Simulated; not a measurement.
The system is CuO.

```
CELL_PARAMETERS angstrom
2.55255 0.00000 0.00000
0.00000 2.55255 0.00000
0.00000 0.00000 2.55255
ATOMIC_POSITIONS crystal
Cu 0.00000 0.00000 0.00000
O 0.50000 0.50000 0.50000
```

Measurements of this composition are mostly on another form, of space group No. 15.

| Property | Result |
| --- | --- |
| Program | unnamed code |
| Task | relaxation of cell and atoms |
| Functional | PBE |
| Potentials or basis | built-in PAW |
| Cutoff | 420 eV (not typed: the program's choice for these potentials) |
| k mesh | 10 × 10 × 10 |
| Occupations | fermi-dirac, width 0.05 eV |
| Spin | no spin polarisation |
| Hubbard terms | Cu d U = 6 eV |

At the start: volume 8.32 Å³/atom.

Q: Where does the relaxation end?

A: It ends after 9 steps and the volume is 9.44 Å³/atom (+13.5 %); space group Pm-3m (No. 221, to 0.05 Å).

The path:
| step | energy change (eV) | largest force (eV/Å) | volume (Å³) |
| --- | --- | --- | --- |
| 1 | 0.0000 | 0.0000 | 16.63 |
| 2 | -0.1000 | 0.0000 | 17.52 |
| 3 | -0.1389 | 0.0000 | 18.52 |
| 4 | -0.1392 | 0.0000 | 18.70 |
| 5 | -0.1391 | 0.0000 | 18.72 |
| 6 | -0.1564 | 0.0000 | 18.72 |
| 7 | -0.1563 | 0.0000 | 18.86 |
| 8 | -0.1562 | 0.0000 | 18.87 |
| 9 | -0.1571 | 0.0000 | 18.87 |

Final structure:
```
Cu O
1.0
     2.66241    0.00000    0.00000
     0.00000    2.66241    0.00000
     0.00000    0.00000    2.66241
Cu O
1 1
Direct
  0.00000 0.00000 0.00000
  0.50000 0.50000 0.50000
```

Caveat: the plane-wave basis is chosen anew once the cell has moved, so the energies of steps on either side of that aren't comparable; the pressure holds a Pulay correction of +0.7 GPa for the finite cutoff; an odd number of electrons without spin polarisation forces a metal; a magnetic or distorted state may lie lower; the run has no spin polarisation; U without spin polarisation on a metal has little footing.

Run time: the PBE+U cell relaxation behind this (2 atoms in its input) took 7.5 s of wall time on 2 threads of Arm Neoverse V2, with a peak memory of 0.3 GiB. Command: `dft run input.yaml --threads 2 --pin off --max-ram 5632MiB --backend cpu --events-out ev --progress --plain --runs-dir out`. The host was shared, so the time is rough. The program was a development build.
